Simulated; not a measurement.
Computed with DFT PBE, scalar-relativistic, plane waves, PAW. All cells share a 420 eV cutoff and Γ-centred k meshes spaced at most about 0.3 Å⁻¹ (2π included). No spin polarisation.

Each guess is relaxed in cell and atoms at zero pressure, on a coarse mesh first where it starts far from rest and then on a converged one. The steps can't lower the symmetry of the start, but it can rise. Energies are static (0 K, no zero-point motion).

Two unrelaxed guesses for Si2GeO6:

A.

```
Si Ge O
1.0
     4.13969   -2.39005    0.00000
     4.13969    2.39005    0.00000
     0.00000    0.00000    5.25840
Si Ge O
2 1 6
Direct
  0.00000 0.46870 0.16667
  0.53130 0.00000 0.83333
  0.46870 0.53130 0.50000
  0.41690 0.84900 0.95293
  0.73410 0.41690 0.61960
  0.84900 0.73410 0.28627
  0.26590 0.15100 0.71373
  0.15100 0.58310 0.04707
  0.58310 0.26590 0.38040
```

B.

```
Si Ge O
1.0
     2.39372   -4.14604    0.00000
     2.39372    4.14604    0.00000
     0.00000    0.00000    5.24232
Si Ge O
2 1 6
Direct
  0.50000 0.00000 0.33333
  0.00000 0.50000 0.66667
  0.50000 0.50000 0.00000
  0.79139 0.58279 0.83333
  0.20861 0.79139 0.50000
  0.58279 0.79139 0.16667
  0.20861 0.41721 0.83333
  0.79139 0.20861 0.50000
  0.41721 0.20861 0.16667
```

Question: Do they relax into the same structure? If not, which is lower?

Answer: No. A ends lower, by 16 meV/atom. A: C2 at 11.6 Å³/atom → C2 at 13.6 Å³/atom; B: C222 at 11.6 Å³/atom → C222 at 14.9 Å³/atom. Counting O atoms around Ge and Si (those within 1.25 times the shortest such distance or 1.15 times the sum of covalent radii), the end of A and the end of B both have Si 4, Ge 4. End of A. Conventional cell: a = 8.806 Å, b = 5.000 Å, c = 5.573 Å, β = 90.7°. Around Si lie 4 O at 1.63–1.64 Å; around Ge lie 4 O at 1.75–1.76 Å; O on its first site is surrounded by 1 Si at 1.63 Å and 1 Ge at 1.76 Å; 2 more sites not described. End of B. Conventional cell: a = 5.169 Å, b = 9.106 Å, c = 5.695 Å. Si is surrounded by 4 O at 1.62–1.63 Å; Ge is surrounded by 4 O at 1.75 Å; around O on a site of symmetry 1 lie 1 Si at 1.63 Å and 1 Ge at 1.75 Å; 1 more site not described.

Cells without such a test can be saddle points. Shaken at random and relaxed again, the end of B falls into the end of A, 16 meV/atom lower, so it is a saddle point or a shallow minimum.
